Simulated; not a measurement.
## Is this SiO2 structure a true minimum?

The cell was found from a structure generator's guess, not taken from experiment.

Method: DFT PBE+D3(BJ), scalar-relativistic, plane waves, PAW. Settings: cutoff 420 eV, Γ-centred mesh 12×12×1 on the computed 6-atom cell, Gaussian smearing of 0.02 eV; no spin polarisation.

The cell below (6 atoms, layer group p-3m1 (No. 72)) is relaxed within its symmetry. This is a two-dimensional sheet: the third axis spans vacuum and isn't periodic.

```
CELL_PARAMETERS angstrom
2.68753 0.00000 0.00000
-1.34376 2.32748 0.00000
0.00000 0.00000 37.22345
ATOMIC_POSITIONS crystal
Si 0.56234 0.12468 0.21975
Si 0.56346 0.12691 0.34420
O 0.89570 0.79141 0.24435
O 0.22902 0.45803 0.19509
O 0.89681 0.79363 0.36885
O 0.23013 0.46026 0.31959
```

For the test a repeat of it with 12 atoms (edges 5.38, 2.69 Å) was strained at random (σ = 1.5 % a component), the atoms were moved at random (σ = 0.15 Å), and all was relaxed again on a coarse 6×6×1 mesh (in the run’s order of axes) with 0.10 eV smearing, with no symmetry imposed.

Task: What happens?

Result: It returns, within 1 meV/atom of the unmoved cell on that mesh and with the same symmetry when read at 0.1 Å (C2/m at 0.01 Å, so small strains and shifts remain). So it is stable against the distortions that fit this cell and that this random move excites. Modes that don't fit the cell aren't tested.

Wall-clock times, where recorded: PBE+D3(BJ) single point (12 atoms), 20 s; PBE+D3(BJ) cell relaxation (6 atoms), 49 s. They ran on one thread of Intel Xeon 6975P-C (Granite Rapids). Launch command: `dft run input.yaml --threads 1 --pin off --max-ram 2560MiB --backend cpu --events-out ev --progress --plain --runs-dir out`. The times give a sense of scale, and aren't a controlled comparison. The hosts were shared, and the program was a development build.
